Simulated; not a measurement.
4 guesses for W3C and where they end

Method: DFT PBE, scalar-relativistic, plane waves, PAW. Settings: cutoff 420 eV, Γ-centred meshes spaced at most about 0.3 Å⁻¹, and about 0.25 Å⁻¹ or finer for metals (2π included), Gaussian smearing. No spin polarisation in the final relaxations.

Each guess was relaxed in cell and atoms at zero pressure, within the symmetry of its start. All energies are static (0 K, no zero-point motion). Coordination counts W atoms around C (those within 1.25 times the shortest such distance or 1.15 times the sum of covalent radii, 1.27 where that leaves under three; a plus sign parts nearer from farther groups).

| guess | made from | start group | V start (Å³/atom) | end group | V end (Å³/atom) | coordination at the end | gap on mesh (eV) | E over the lowest end (meV/atom) |
| --- | --- | --- | --- | --- | --- | --- | --- | --- |
| 1 | random cell | Pm-3m | 19.6 | Pm-3m (anti-ReO3) | 17.3 | C 6 | 0 | 0 |
| 2 | random cell | Fm-3m | 19.9 | ? | ? | ? | ? | ? |
| 3 | Mn3Rh type | Pm-3m | 17.2 | Pm-3m (Cu3Au (L1_2)) | 14.0 | C 12 | 0 | 318 |
| 4 | Li3N type | P6/mmm | 16.0 | P6/mmm | 15.8 | C 2+6 | 0 | 269 |

Guess 2 as it starts:

```xyz
4
Lattice="0.0000 3.4145 3.4145 3.4145 0.0000 3.4145 3.4145 3.4145 0.0000" Properties=species:S:1:pos:R:3 pbc="T T T"
W     5.1217    5.1217    5.1217
W     0.0000    0.0000    0.0000
W     1.7072    1.7072    1.7072
C     3.4145    3.4145    3.4145
```

**Question.** Predict the end of this guess and its energy over the lowest end.

**Answer.** It ends in the BiF3 (D0_3) type, space group Fm-3m (No. 225), with a = 6.107 Å, 14.2 Å³/atom and no gap. It lies 0.33 eV/atom over the lowest end, above guess 3 and so the highest of the set. Counting W atoms around C, this end has C 8+6 and the lowest (guess 1) has C 6.

```
W C
1.0
     0.00000    3.05343    3.05343
     3.05343    0.00000    3.05343
     3.05343    3.05343    0.00000
W C
3 1
Direct
  0.75000 0.75000 0.75000
  0.00000 0.00000 0.00000
  0.25000 0.25000 0.25000
  0.50000 0.50000 0.50000
```

Energies over the elements count from the elements' standard structures at the same level, with no fitted energy shifts.

**Question.** Is the lowest end bound against the elements?

**Answer.** No: its formation energy is +1.14 eV/atom. A positive value: parting into the elements would lower its energy.

For metals, differences of a few meV/atom aren't resolved. These runs have no spin–orbit coupling, which can matter for W. A magnetic state wasn't ruled out in cells without spin, among them P6/mmm. The reference form of C is held partly by dispersion forces, which this level lacks. Cells relaxed within their symmetry can be saddle points. A lower structure may well exist outside this small set. Some candidate types were left out of the draw beforehand, so a known form may be missing.

Carbon in W3C clearly favours a small octahedral site over a place in a dense metal-like packing. The anti-ReO3 end is the lowest although it has the largest volume. Energy rises as the volume shrinks, except that the Cu3Au end, the densest, lies slightly below the BiF3 one. In these two dense types carbon occupies a site suited to an atom of metallic size, so its many W neighbours sit too far away for strong W 5d–C 2p overlap. Six short bonds serve it better than twelve or fourteen long contacts.

The winning framework pays for this in W–W bonding: its metal sublattice is a face-centred cubic array with a quarter of the sites empty. Losing much of the strong d–d cohesion of bcc tungsten probably accounts for much of the formation energy of +1.14 eV/atom. The ranking therefore orders four unfavourable arrangements and does not identify a plausible W3C phase. Nor does it count against the known carbides WC and W2C, where carbon fills interstices in a more compact metal lattice.

Run times: 4 of the runs behind this (PBE cell relaxation; inputs of 4 atoms) took 52 s to 2.8 min of wall time each, on one thread of Intel Xeon at 2.5 GHz (Skylake/Cascade Lake). Launch command: `dft run input.yaml --threads 1 --pin off --max-ram 2560MiB --backend cpu --events-out ev --progress --plain --runs-dir out`. The hosts were shared with other jobs. The program was a development build.
